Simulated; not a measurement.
# The perfect zigzag graphene nanoribbon (N = 7, H edges), part 2 of 4

Aim: is the zigzag graphene nanoribbon (N = 7, H edges) a metal or a semiconductor?

DFT PBE, plane waves, PAW; relaxation of a wire's period (the session's first sound run).

So far. Step 2 (Relaxation of atoms and period): The cell's length comes to 2.464 Å with an absolute moment of 0.90 μB a cell.

### 3. The wire at its relaxed period

This step: DFT PBE, plane waves, PAW; bands of a perfect wire.

At the relaxed period the bands are computed along the axis; those that cross an energy going forward count the channels that a perfect wire would open there.

input.yaml reads:

```yaml
crystal:
  lattice:
    - [22.63, 0.0, 0.0]
    - [0.0, 7.0, 0.0]
    - [0.0, 0.0, 2.4641227495]
  atoms:
    - { symbol: H, position: [0.153249232, 0.5, 0.0] }
    - { symbol: C, position: [0.201509671, 0.5, 0.0], spin: 0.16 }
    - { symbol: C, position: [0.32660997, 0.5, 0.0] }
    - { symbol: C, position: [0.389823484, 0.5, 0.0] }
    - { symbol: C, position: [0.515695319, 0.5, 0.0] }
    - { symbol: C, position: [0.578808836, 0.5, 0.0] }
    - { symbol: C, position: [0.704630423, 0.5, 0.0], spin: -0.09 }
    - { symbol: C, position: [0.768370207, 0.5, 0.0], spin: 0.07 }
    - { symbol: C, position: [0.231629811, 0.5, 0.5], spin: -0.07 }
    - { symbol: C, position: [0.295369579, 0.5, 0.5], spin: 0.09 }
    - { symbol: C, position: [0.421191136, 0.5, 0.5] }
    - { symbol: C, position: [0.484304648, 0.5, 0.5] }
    - { symbol: C, position: [0.610176495, 0.5, 0.5] }
    - { symbol: C, position: [0.673390022, 0.5, 0.5] }
    - { symbol: C, position: [0.798490356, 0.5, 0.5], spin: -0.16 }
    - { symbol: H, position: [0.846750809, 0.5, 0.5] }
magnetization:
  spin_polarized: true
kpoints:
  mp_grid: { grid: [1, 1, 33] }
  band_path: { path: ["Γ", Z], npoints: 50 }
scf:
  occupations: { method: fermi_dirac, width: 0.05 }
hamiltonian:
  xc: pbe
output:
  dos: { e_range: [-5, 4] }
  write_potential: true
  write_density: true
  volumetric_format: npy
  elf: true
```

Started as:

```console
dft run input.yaml --threads 8 --pin off --max-ram 16384MiB --backend cpu --events-out ev --progress --plain --runs-dir out
```

Numbers of over 12 decimals in the logs are rounded to 6 here.

The log of the run:

```text
[...]
Crystal: 16 atoms, lattice volume = 390.342 Å³
Basis set: ecut = 420 eV, 7609 PW (Γ)
Bands: 46, of which v1, the nominal top of the filled ones, is band 29 counted from 1 (28 counted from 0)
Symmetry: 4 space group operations
[...]
k-points: 17 of 33
[...]
Starting moments: Σ|m| = 0.64 μB on 6 of 16 sites
[...]
SCF iter   1: F=—  HF=-3553.500738 eV  |F-HF|=—  |Δ(HF+E_count)|=         —  Δρ=3.86e-2 (↑3.86e-2 ↓3.86e-2)  dr2=2.25e1  dr2_m=1.23e-2  M=0.000 μB ∫|m|=0.427 μB  β_m=0.30  ethr=3.10e-3  ⟨swp⟩=6.7  Hψ=7638  notcnv=0  defer=163
[...]
spin=Collinear: LDOS preconditioning applied to the charge; magnetization (m = ρ↑ − ρ↓) channel mixes plain (no charge-response kernel on spin).
SCF iter   2: F=—  HF=-3547.718530 eV  |F-HF|=—  |Δ(HF+E_count)|=    5.78e0  Δρ=2.44e-2 (↑2.44e-2 ↓2.44e-2)  dr2=8.80e0  dr2_m=1.03e-2  M=0.000 μB ∫|m|=0.482 μB  β_m=0.30  ethr=3.10e-3  ⟨swp⟩=3.0  Hψ=3197  notcnv=0  defer=334
spin-set hold released at iteration 2 (site moments show no strong build): the magnetisation degrees of freedom join the quasi-Newton model from the next iteration; the mixer history was kept
SCF iter   3: F=—  HF=-3544.360553 eV  |F-HF|=—  |Δ(HF+E_count)|=    3.36e0  Δρ=5.80e-3 (↑5.79e-3 ↓5.80e-3)  dr2=3.06e-1  dr2_m=7.31e-3  M=-0.000 μB ∫|m|=0.517 μB  β_m=0.30  ethr=3.10e-3  ⟨swp⟩=4.8  Hψ=2962  notcnv=0  defer=334
[...]
SCF iter  16: F=-3544.489322 eV  HF=-3544.489322 eV  |F-HF|=3.54e-10  |Δ(HF+E_count)|=  2.84e-10  Δρ=2.71e-7 (↑2.62e-7 ↓2.71e-7)  dr2=6.36e-10  dr2_m=1.43e-10  M=0.000 μB ∫|m|=0.895 μB  ethr=1.09e-11  ⟨swp⟩=2.9  Hψ=2848  notcnv=0
SCF 1 converged in 16 iterations: F = -3544.489322 eV  dr2 = 6.36e-10
[...]
WARN: The output density's exchange-correlation potential varies sharply where the density is thin. Do not read a vacuum level from v_tot or v_xc, or from such a field of the output density. On a cell that repeats whose density bears no net charge and no dipole along the vacuum's axis use v_es (v_loc + v_h of the components); under efield.dipole_correction with no amplitude use v_es + v_field, which holds any externa [...]
NSCF: frozen V_eff on 51 k-points
SCF converged after 16 iterations
Magnetization: 0.0000 μB (29.0000 up, 29.0000 down)
Absolute magnetization: 0.8952 μB (∫|ρ↑−ρ↓|, with the PAW one-centre terms)
[...]
Per-site moments (μB) at R_I (Å): [(-0.00212294, 0.450505), (0.054994, 0.450505), (-0.011903, 0.585951), (0.012138, 0.586543), (-0.00761644, 0.586650), (0.00771556, 0.586543), (-0.029869, 0.585951), (0.022927, 0.580817), (-0.022927, 0.580817), (0.029869, 0.585951), (-0.00771557, 0.586543), (0.00761644, 0.586650), (-0.012138, 0.586543), (0.011903, 0.585951), (-0.054994, 0.450505), (0.00212294, 0.450505)]
Free energy (F): -3544.489322 eV
[...]
Internal energy: -3544.487784 eV  (E = F + TS)
E sigma→0 (E₀):  -3544.488553 eV
Entropy (-TS):   -0.001538 eV (-0.096 meV/atom)
Fermi energy:    -0.443637 eV
[...]
--- Band table (eV; the first three rows and the last of 34) ---
  k-point 0 ↑: bands = [... 25 lower, -4.0993, -3.6240, -3.6041, -3.1573, 1.8005, 2.3795, 2.6468, 2.7733, ... 13 higher]
  k-point 1 ↑: bands = [... 25 lower, -4.0802, -3.6884, -3.6290, -3.1378, 1.7963, 2.3998, 2.6684, 2.7947, ... 13 higher]
  k-point 2 ↑: bands = [... 25 lower, -4.0234, -3.8717, -3.7066, -3.0794, 1.7826, 2.4608, 2.7333, 2.8587, ... 13 higher]
  k-point 16 ↓: bands = [... 25 lower, -2.7626, -2.6781, -2.6539, -0.9013, -0.1706, 1.4303, 1.5326, 1.7400, ... 13 higher]
```

Elapsed: 1.9 min, on 8 threads of Intel Xeon at 2.50GHz (Skylake/Cascade Lake), shared host; peak memory 1.7 GiB; 8 min of CPU time.

This step gave:

* energy at zero smearing: -3544.4886 eV
* absolute moment: 0.8952 μB
* band gap: 0.444 eV

Electronic bands along the path, in eV, zero at the Fermi level:

```tsv
point	up 28	up 29	up 30	up 31	down 28	down 29	down 30	down 31
Γ	-3.16	-2.71	2.24	2.82	-3.16	-2.71	2.24	2.82
halfway	-2.42	-1.42	1.53	2.61	-2.42	-1.42	1.53	2.61
Z	-2.26	-0.46	0.27	1.92	-2.26	-0.46	0.27	1.92
```

Spin density in the ca plane at fractional y = 0.500, with atoms of H and C within 0.2 Å of it.

Values in units of 1e-2 e/Å³, 24 rows by 13 columns, each cell a mean:
```
 0.0  0.0  0.0  0.0  0.0  0.0  0.0  0.0  0.0  0.0  0.0  0.0  0.0
 0.0  0.0  0.0  0.0  0.0  0.0  0.0  0.0  0.0  0.0  0.0  0.0  0.0
 0.0  0.0  0.0  0.0  0.0  0.1  0.1  0.1  0.1  0.0  0.0  0.0  0.0
 0.0  0.0  0.1  0.1  0.3  0.5  0.9  0.9  0.5  0.3  0.1  0.1  0.0
 0.4  0.4  0.2 -0.1 -0.7 -2.9 -7.3 -7.3 -2.9 -0.7 -0.1  0.2  0.4
 2.4  1.9  1.2  0.7  0.1 -0.4 -1.1 -1.1 -0.4  0.1  0.7  1.2  1.9
-1.5 -1.0 -0.3 -0.1  0.0  0.0  0.1  0.1  0.0  0.0 -0.1 -0.3 -1.0
-1.4 -0.9 -0.2  0.1  0.3  0.6  1.1  1.1  0.6  0.3  0.1 -0.2 -0.9
 0.0  0.0  0.0  0.0  0.0  0.0  0.0  0.0  0.0  0.0  0.0  0.0  0.0
 0.4  0.3  0.1  0.0 -0.1 -0.4 -1.0 -1.0 -0.4 -0.1  0.0  0.1  0.3
 0.4  0.3  0.1  0.1  0.0  0.0  0.0  0.0  0.0  0.0  0.1  0.1  0.3
-0.7 -0.5 -0.2 -0.1  0.0  0.1  0.1  0.1  0.1  0.0 -0.1 -0.2 -0.5
 0.0  0.0  0.0  0.0  0.1  0.3  0.6  0.6  0.3  0.1  0.0  0.0  0.0
 0.0  0.0  0.0 -0.1 -0.1 -0.3 -0.6 -0.6 -0.3 -0.1 -0.1  0.0  0.0
 1.2  0.8  0.3  0.1  0.0 -0.1 -0.2 -0.2 -0.1  0.0  0.1  0.3  0.8
-0.4 -0.3 -0.2 -0.1 -0.1  0.0  0.0  0.0  0.0 -0.1 -0.1 -0.2 -0.3
-0.9 -0.7 -0.3 -0.1  0.2  0.9  2.1  2.1  0.9  0.2 -0.1 -0.3 -0.7
 0.0  0.0 -0.1 -0.1 -0.1  0.1  0.3  0.3  0.1 -0.1 -0.1 -0.1  0.0
 3.8  2.4  0.6 -0.2 -0.9 -1.6 -2.3 -2.3 -1.6 -0.9 -0.2  0.6  2.4
 5.5  3.4  0.9  0.3  0.0 -0.2 -0.2 -0.2 -0.2  0.0  0.3  0.9  3.4
-0.9 -0.7 -0.4 -0.2 -0.1 -0.1  0.0  0.0 -0.1 -0.1 -0.2 -0.4 -0.7
 0.0  0.0  0.0  0.0  0.0  0.0  0.0  0.0  0.0  0.0  0.0  0.0  0.0
 0.0  0.0  0.0  0.0  0.0  0.0  0.0  0.0  0.0  0.0  0.0  0.0  0.0
 0.0  0.0  0.0  0.0  0.0  0.0  0.0  0.0  0.0  0.0  0.0  0.0  0.0
```
Columns run along c (2.5 Å), rows up along a (22.6 Å). Atoms in or near the plane, at fractional coordinates: H at (0.00, 0.15), C at (0.00, 0.20), C at (0.00, 0.33), C at (0.00, 0.39), C at (0.00, 0.52), C at (0.00, 0.58), C at (0.00, 0.70), C at (0.00, 0.77), C at (0.50, 0.23), C at (0.50, 0.30), C at (0.50, 0.42), C at (0.50, 0.48), C at (0.50, 0.61), C at (0.50, 0.67) and more.

Valence density in the ca plane at fractional y = 0.500, with atoms of H and C within 0.2 Å of it. It is the smooth field of the valence electrons, not physical close to the nuclei.

Values in e/Å³, 24 rows by 13 columns, each cell a mean:
```
0.0 0.0 0.0 0.0 0.0 0.0 0.0 0.0 0.0 0.0 0.0 0.0 0.0
0.0 0.0 0.0 0.0 0.0 0.0 0.0 0.0 0.0 0.0 0.0 0.0 0.0
0.0 0.0 0.0 0.0 0.0 0.0 0.1 0.1 0.0 0.0 0.0 0.0 0.0
0.1 0.1 0.1 0.2 0.4 0.8 1.3 1.3 0.8 0.4 0.2 0.1 0.1
0.6 0.6 0.8 1.0 1.4 1.7 1.9 1.9 1.7 1.4 1.0 0.8 0.6
1.8 1.9 1.7 1.5 1.2 1.0 0.9 0.9 1.0 1.2 1.5 1.7 1.9
1.9 1.8 1.4 0.9 0.6 0.4 0.3 0.3 0.4 0.6 0.9 1.4 1.8
1.3 1.4 1.5 1.6 1.7 1.8 1.7 1.7 1.8 1.7 1.6 1.5 1.4
0.2 0.3 0.4 0.6 1.1 1.6 1.9 1.9 1.6 1.1 0.6 0.4 0.3
1.3 1.4 1.5 1.6 1.7 1.7 1.6 1.6 1.7 1.7 1.6 1.5 1.4
2.0 1.8 1.4 0.9 0.6 0.4 0.3 0.3 0.4 0.6 0.9 1.4 1.8
1.9 1.9 1.7 1.5 1.2 1.0 0.9 0.9 1.0 1.2 1.5 1.7 1.9
0.6 0.6 0.8 1.0 1.4 1.7 1.9 1.9 1.7 1.4 1.0 0.8 0.6
0.5 0.6 0.7 1.0 1.3 1.7 1.9 1.9 1.7 1.3 1.0 0.7 0.6
1.8 1.8 1.8 1.5 1.3 1.1 1.0 1.0 1.1 1.3 1.5 1.8 1.8
2.0 1.8 1.3 0.9 0.6 0.4 0.3 0.3 0.4 0.6 0.9 1.3 1.8
1.4 1.5 1.6 1.7 1.7 1.7 1.6 1.6 1.7 1.7 1.7 1.6 1.5
0.2 0.3 0.4 0.7 1.1 1.5 1.9 1.9 1.5 1.1 0.7 0.4 0.3
1.2 1.3 1.4 1.6 1.7 1.8 1.7 1.7 1.8 1.7 1.6 1.4 1.3
1.9 1.7 1.3 0.9 0.6 0.4 0.4 0.4 0.4 0.6 0.9 1.3 1.7
1.0 0.8 0.4 0.2 0.1 0.1 0.0 0.0 0.1 0.1 0.2 0.4 0.8
0.0 0.0 0.0 0.0 0.0 0.0 0.0 0.0 0.0 0.0 0.0 0.0 0.0
0.0 0.0 0.0 0.0 0.0 0.0 0.0 0.0 0.0 0.0 0.0 0.0 0.0
0.0 0.0 0.0 0.0 0.0 0.0 0.0 0.0 0.0 0.0 0.0 0.0 0.0
```
Columns run along c (2.5 Å), rows up along a (22.6 Å). Atoms in or near the plane, at fractional coordinates: H at (0.00, 0.15), C at (0.00, 0.20), C at (0.00, 0.33), C at (0.00, 0.39), C at (0.00, 0.52), C at (0.00, 0.58), C at (0.00, 0.70), C at (0.00, 0.77), C at (0.50, 0.23), C at (0.50, 0.30), C at (0.50, 0.42), C at (0.50, 0.48), C at (0.50, 0.61), C at (0.50, 0.67) and more.

ELF in the ca plane at fractional y = 0.500, with atoms of H and C within 0.2 Å of it. It is the smooth field of the valence electrons, not physical close to the nuclei.

Values in units of 1e-1, 24 rows by 13 columns, each cell a mean:
```
 0.0  0.0  0.0  0.0  0.0  0.0  0.0  0.0  0.0  0.0  0.0  0.0  0.0
 0.0  0.0  0.0  0.2  0.5  0.9  1.3  1.3  0.9  0.5  0.2  0.0  0.0
 0.1  0.2  1.1  4.1  6.9  8.3  8.8  8.8  8.3  6.9  4.1  1.1  0.2
 0.3  0.4  3.7  8.3  9.6  9.9 10.0 10.0  9.9  9.6  8.3  3.7  0.4
 3.2  4.0  5.7  6.9  7.2  5.7  4.2  4.2  5.7  7.2  6.9  5.7  4.0
 2.8  4.0  6.5  7.5  7.1  5.6  3.8  3.8  5.6  7.1  7.5  6.5  4.0
 6.0  6.2  6.6  6.1  4.5  2.8  1.9  1.9  2.8  4.5  6.1  6.6  6.2
 3.4  4.9  7.6  8.5  8.0  5.6  2.8  2.8  5.6  8.0  8.5  7.6  4.9
 1.0  1.4  2.7  4.7  6.5  7.3  7.5  7.5  7.3  6.5  4.7  2.7  1.4
 3.4  4.9  7.5  8.5  8.1  5.6  3.0  3.0  5.6  8.1  8.5  7.5  4.9
 6.1  6.3  6.7  6.1  4.4  2.8  1.8  1.8  2.8  4.4  6.1  6.7  6.3
 2.7  3.9  6.5  7.6  7.2  5.8  4.0  4.0  5.8  7.2  7.6  6.5  3.9
 3.0  3.7  5.3  6.5  6.9  5.4  4.0  4.0  5.4  6.9  6.5  5.3  3.7
 2.7  3.4  4.9  6.2  6.8  5.6  4.5  4.5  5.6  6.8  6.2  4.9  3.4
 2.5  3.8  6.6  7.8  7.5  6.0  4.0  4.0  6.0  7.5  7.8  6.6  3.8
 6.6  6.7  6.7  5.9  4.1  2.4  1.5  1.5  2.4  4.1  5.9  6.7  6.7
 3.2  4.7  7.6  8.6  8.2  5.8  3.1  3.1  5.8  8.2  8.6  7.6  4.7
 1.1  1.5  2.8  4.8  6.5  7.2  7.3  7.3  7.2  6.5  4.8  2.8  1.5
 3.4  4.8  7.4  8.3  7.9  5.5  2.8  2.8  5.5  7.9  8.3  7.4  4.8
 5.9  6.2  7.1  7.1  5.6  3.5  2.3  2.3  3.5  5.6  7.1  7.1  6.2
 9.9 10.0  9.8  9.5  6.3  1.4  0.2  0.2  1.4  6.3  9.5  9.8 10.0
 7.5  7.3  6.1  3.9  1.4  0.2  0.1  0.1  0.2  1.4  3.9  6.1  7.3
 0.6  0.5  0.3  0.1  0.0  0.0  0.0  0.0  0.0  0.0  0.1  0.3  0.5
 0.0  0.0  0.0  0.0  0.0  0.0  0.0  0.0  0.0  0.0  0.0  0.0  0.0
```
Columns run along c (2.5 Å), rows up along a (22.6 Å). Atoms in or near the plane, at fractional coordinates: H at (0.00, 0.15), C at (0.00, 0.20), C at (0.00, 0.33), C at (0.00, 0.39), C at (0.00, 0.52), C at (0.00, 0.58), C at (0.00, 0.70), C at (0.00, 0.77), C at (0.50, 0.23), C at (0.50, 0.30), C at (0.50, 0.42), C at (0.50, 0.48), C at (0.50, 0.61), C at (0.50, 0.67) and more.

The gap is 0.444 eV, with an absolute moment of 0.90 μB a cell.

### 4. Levels at the same atoms, k-mesh 1×1×25

This step: DFT LDA, plane waves, PAW; bands of a perfect wire at the PBE geometry.

The atoms stay at the PBE geometry and the functional changes. At fixed atoms LDA and the gradient-corrected functionals usually give like bands; this run checks that. Against the first PBE run of this kind, the mesh along the wire has 25 points against 33.

Changes to input.yaml since step 3:

```diff
@@ -25,3 +25,3 @@
 kpoints:
-  mp_grid: { grid: [1, 1, 33] }
+  mp_grid: { grid: [1, 1, 25] }
   band_path: { path: ["Γ", Z], npoints: 50 }
@@ -30,8 +30,2 @@
 hamiltonian:
-  xc: pbe
-output:
-  dos: { e_range: [-5, 4] }
-  write_potential: true
-  write_density: true
-  volumetric_format: npy
-  elf: true
+  xc: lda
```

The log of the run:

```text
[...]
Crystal: 16 atoms, lattice volume = 390.342 Å³
Basis set: ecut = 420 eV, 7609 PW (Γ)
Bands: 46, of which v1, the nominal top of the filled ones, is band 29 counted from 1 (28 counted from 0)
Symmetry: 4 space group operations
[...]
k-points: 13 of 25
[...]
Starting moments: Σ|m| = 0.64 μB on 6 of 16 sites
[...]
SCF iter   1: F=—  HF=-3441.443010 eV  |F-HF|=—  |Δ(HF+E_count)|=         —  Δρ=3.92e-2 (↑3.92e-2 ↓3.92e-2)  dr2=2.31e1  dr2_m=1.11e-2  M=-0.000 μB ∫|m|=0.391 μB  β_m=0.30  ethr=3.10e-3  ⟨swp⟩=6.7  Hψ=5917  notcnv=0  defer=116
[...]
SCF iter  17: F=-3431.768964 eV  HF=-3431.768964 eV  |F-HF|=2.27e-12  |Δ(HF+E_count)|=  1.99e-10  Δρ=6.23e-8 (↑6.23e-8 ↓6.05e-8)  dr2=2.83e-11  dr2_m=8.78e-12  M=0.000 μB ∫|m|=0.663 μB  ethr=1.00e-12  ⟨swp⟩=1.3  Hψ=2945  notcnv=0
SCF 1 converged in 17 iterations: F = -3431.768964 eV  dr2 = 2.83e-11
[...]
SCF converged after 17 iterations
Magnetization: 0.0000 μB (29.0000 up, 29.0000 down)
Absolute magnetization: 0.6632 μB (∫|ρ↑−ρ↓|, with the PAW one-centre terms)
[...]
Per-site moments (μB) at R_I (Å): [(-0.00117966, 0.450505), (0.046647, 0.450505), (-0.00627871, 0.585951), (0.00729258, 0.586543), (-0.00391467, 0.586650), (0.00380564, 0.586543), (-0.021675, 0.585951), (0.013263, 0.580817), (-0.013264, 0.580817), (0.021675, 0.585951), (-0.00380566, 0.586543), (0.00391467, 0.586650), (-0.00729257, 0.586543), (0.00627868, 0.585951), (-0.046647, 0.450505), (0.00117966, 0.450505)]
Free energy (F): -3431.768964 eV
[...]
Internal energy: -3431.761697 eV  (E = F + TS)
E sigma→0 (E₀):  -3431.765330 eV
Entropy (-TS):   -0.007267 eV (-0.454 meV/atom)
Fermi energy:    -0.731650 eV
[...]
--- Band table (eV; the first three rows and the last of 26) ---
  k-point 0 ↑: bands = [... 25 lower, -4.3575, -3.8718, -3.8350, -3.4197, 1.4868, 2.3545, 2.5634, 2.5986, ... 13 higher]
  k-point 1 ↑: bands = [... 25 lower, -4.3298, -3.9808, -3.8794, -3.3858, 1.4806, 2.3901, 2.5944, 2.6001, ... 13 higher]
  k-point 2 ↑: bands = [... 25 lower, -4.2746, -4.2309, -4.0176, -3.2841, 1.4582, 2.4965, 2.5762, 2.7105, ... 13 higher]
  k-point 12 ↓: bands = [... 25 lower, -2.9558, -2.9188, -2.8763, -1.0190, -0.5797, 1.1195, 1.2168, 1.4520, ... 13 higher]
```

Elapsed: 95 s, on 8 threads; peak memory 1.6 GiB.

This step gave:

```
energy at zero smearing : -3431.7653 eV
absolute moment         : 0.6632 μB
band gap                : 0.249 eV
```

Electronic bands along the path, in eV, zero at the Fermi level:

```tsv
point	up 28	up 29	up 30	up 31	down 28	down 29	down 30	down 31
Γ	-3.10	-2.69	2.22	3.09	-3.10	-2.69	2.22	3.09
halfway	-2.39	-1.40	1.54	2.61	-2.39	-1.40	1.54	2.61
Z	-2.23	-0.30	0.15	1.90	-2.23	-0.30	0.15	1.90
```

The gap is 0.249 eV, against 0.444 eV under PBE at the relaxed period, with an absolute moment of 0.66 μB a cell.

### 5. Levels at the same atoms, k-mesh 1×1×25 (run 2)

This step: DFT PBEsol, plane waves, PAW; bands of a perfect wire at the PBE geometry.

The atoms stay at the PBE geometry and the functional changes. At fixed atoms LDA and the gradient-corrected functionals usually give like bands; this run checks that. Against the first PBE run of this kind, the mesh along the wire has 25 points against 33.

Changes to input.yaml since step 4:

```diff
@@ -30,2 +30,2 @@
 hamiltonian:
-  xc: lda
+  xc: pbesol
```

The log of the run:

```text
[...]
Crystal: 16 atoms, lattice volume = 390.342 Å³
Basis set: ecut = 420 eV, 7609 PW (Γ)
Bands: 46, of which v1, the nominal top of the filled ones, is band 29 counted from 1 (28 counted from 0)
Symmetry: 4 space group operations
[...]
k-points: 13 of 25
[...]
Starting moments: Σ|m| = 0.64 μB on 6 of 16 sites
[...]
k-point 0 ↑: bands = [... 25 lower, -4.1313, -3.6377, -3.6116, -3.2163, 1.7254, 2.4341, 2.7364, 2.8442, ... 13 higher]
  k-point 1 ↑: bands = [... 25 lower, -4.1300, -3.7490, -3.6561, -3.1822, 1.7187, 2.4695, 2.7742, 2.8395, ... 13 higher]
  k-point 2 ↑: bands = [... 25 lower, -4.0493, -4.0309, -3.7949, -3.0803, 1.6948, 2.5752, 2.8200, 2.8877, ... 13 higher]
  k-point 12 ↓: bands = [... 25 lower, -2.7488, -2.7180, -2.6733, -0.9112, -0.2764, 1.3507, 1.4488, 1.6778, ... 13 higher]
[key lines of the parts left out:]
SCF converged after 16 iterations
Magnetization: 0.0000 μB (29.0000 up, 29.0000 down)
Free energy (F): -3484.306421 eV
Fermi energy:    -0.511064 eV
```

Wall time 82 s (8 threads); peak memory 1.6 GiB; 6.4 min of CPU time.

The gap is 0.391 eV, against 0.444 eV under PBE at the relaxed period, with an absolute moment of 0.82 μB a cell.

### 6. Another level of theory, cutoff 500 eV, k-mesh 1×1×25

This step: DFT r2SCAN, plane waves, PAW; bands of a perfect wire at the PBE geometry.

The atoms stay at the PBE geometry and the functional changes. r2SCAN also reads the kinetic-energy density; it often gives larger moments and wider gaps than PBE, at a higher cost. Against the first PBE run of this kind, the cutoff is 500 eV against 420 and the mesh along the wire has 25 points against 33.

Changes to input.yaml since step 5:

```diff
@@ -30,2 +30,2 @@
 hamiltonian:
-  xc: pbesol
+  xc: r2scan
```

The log of the run:

```text
[...]
Crystal: 16 atoms, lattice volume = 390.342 Å³
Basis set: ecut = 500 eV, 9987 PW (Γ), exchange–correlation on 720×216×72 points (64 copies of the dense FFT grid, shifted against one another)
Bands: 46, of which v1, the nominal top of the filled ones, is band 29 counted from 1 (28 counted from 0)
Symmetry: 4 space group operations
[...]
k-points: 13 of 25
[...]
k-point 0 ↑: bands = [... 25 lower, -4.3439, -3.8580, -3.8369, -3.3377, 1.9721, 2.8832, 3.1087, 3.1801, ... 13 higher]
  k-point 1 ↑: bands = [... 25 lower, -4.3090, -3.9766, -3.8831, -3.3017, 1.9640, 2.9201, 3.1466, 3.1737, ... 13 higher]
  k-point 2 ↑: bands = [... 25 lower, -4.2950, -4.2047, -4.0278, -3.1940, 1.9355, 3.0307, 3.1492, 3.2604, ... 13 higher]
  k-point 12 ↓: bands = [... 25 lower, -2.8334, -2.8151, -2.7683, -1.2937, 0.2165, 1.5639, 1.6629, 1.9066, ... 13 higher]
[key lines of the parts left out:]
SCF converged after 21 iterations
Magnetization: 0.0000 μB (29.0000 up, 29.0000 down)
Free energy (F): -3554.543362 eV
Fermi energy:    -0.401608 eV
```

Wall time 3.3 min (8 threads); peak memory 2.6 GiB.

The gap is 0.931 eV, against 0.444 eV under PBE at the relaxed period, with an absolute moment of 1.64 μB a cell.

(Part 2 of 4 ends here.)

[Logs are printed without paths, hosts, clocks, repeated set-up lines and the standing remarks that a program may print on its own settings, such as how far it seeks lower states.]

[Hosts, paths, dates, database ids (printed as entryN), source tags and the programs' standing remarks are cut or masked in the printed files.]
